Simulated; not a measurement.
Level of theory: DFT PBE, scalar-relativistic, plane waves, PAW. All cells share a 420 eV cutoff and Γ-centred k meshes spaced at most about 0.3 Å⁻¹ (about 0.25 or finer for metals, 2π included). Collinear spin in cells that started with moments and kept them past the coarse steps, no spin elsewhere.

These are static total energies at zero pressure.

Two forms of CdPtF3 were relaxed alike.

1. (no spin)

```
CELL_PARAMETERS angstrom
4.34025 0.00000 0.00000
0.00000 4.34025 0.00000
0.00000 0.00000 4.34025
ATOMIC_POSITIONS crystal
Cd 0.00000 0.00000 0.00000
Pt 0.50000 0.50000 0.50000
F 0.50000 0.50000 0.00000
F 0.00000 0.50000 0.50000
F 0.50000 0.00000 0.50000
```

2. (site moments Pt 0.7 μB)

```
CELL_PARAMETERS angstrom
5.66030 0.00000 0.00000
-2.83015 4.90197 0.00000
0.00000 0.00000 5.31533
ATOMIC_POSITIONS crystal
Cd 0.00000 0.00000 0.50000
Pt 0.00000 0.00000 0.00000
F 0.63886 0.00000 0.50000
F 0.00000 0.63886 0.50000
F 0.36114 0.36114 0.50000
```

Question: Which would you expect to be lower, and how large is the difference?

Answer: Cell 1 is lower, by 0.72 eV/atom. Cell 1 has the cubic perovskite type, space group Pm-3m (No. 221), 16.4 Å³/atom and no gap on its mesh; cell 2 has space group P-62m (No. 189), 29.5 Å³/atom and no gap. Counting F atoms around Cd and Pt (those within 1.25 times the shortest such distance or 1.15 times the sum of covalent radii; the shortest distance is added where it is long for a bond), cell 1 has Cd 12 from 3.1 Å, Pt 6 and cell 2 has Cd 3, Pt 6 from 3.4 Å. Their magnetic states differ too. Both come from invented guesses. A third cell relaxed alike, in Amm2, lies 260 meV/atom below the lower of the two.

No dispersion correction is applied, so the spacing and binding between layers, chains or molecules are poorly described (P-62m), and this can change margins and order among such cells. Spin–orbit coupling, which can matter for Pt, is left out. In Pm-3m an odd number of electrons in the primitive cell allows no gap without spin; a larger cell or a magnetic state could open one. Another magnetic order may lie lower. Cells relaxed within their symmetry can be saddle points.

Run times: 3 of the runs behind this (PBE cell relaxation; inputs of 5 atoms) took 18 s to 5 min of wall time each, on one thread of Intel Xeon 6975P-C (Granite Rapids). Launch command: `dft run input.yaml --threads 1 --pin off --max-ram 2560MiB --backend cpu --events-out ev --progress --plain --runs-dir out`. The hosts were shared, and the program was a development build.
